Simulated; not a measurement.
**Two states of EuS**

```xyz
4
Lattice="6.0482 3.0241 3.0241 3.0241 6.0482 3.0241 3.0241 3.0241 6.0482" Properties=species:S:1:pos:R:3 pbc="T T T"
Eu    0.0000    0.0000    0.0000
Eu    6.0482    6.0482    6.0482
S     3.0241    3.0241    3.0241
S     9.0723    9.0723    9.0723
```

Level: PBE, with U_eff = 5.33 eV on Eu f (all-electron-ortho-atomic projectors); 420 eV; 6×6×6 Γ-centred mesh; fermi-dirac occupations (width 0.0648 eV); the program, fixed geometry.

State A: Eu1 up, Eu2 down (collinear spin). State B: Eu1 up, Eu2 up (collinear spin).

Q: Compare the two self-consistent states.

A: State B is lower by 1.7 meV an atom at zero smearing.

```json
{"state": "A", "free energy (meV/atom)": "1.7", "largest moment in a small sphere (μB)": "6.88", "net moment (μB/cell)": "0.00", "gap on mesh (eV)": "1.33", "pressure (GPa)": "-1.5", "largest force (eV/Å)": "0.00"}
{"state": "B", "free energy (meV/atom)": "0.0", "largest moment in a small sphere (μB)": "6.88", "net moment (μB/cell)": "14.00", "gap on mesh (eV)": "0.78", "pressure (GPa)": "-1.6", "largest force (eV/Å)": "0.00"}
```

Origin: a known structure type with other elements, at an estimated volume, so it need not be a known compound.

Run times: of two timed runs behind this (inputs of 4 atoms), the shorter needed 26 s of wall time and the longer 32 s, on one thread (processor not recorded). The program was a development build.
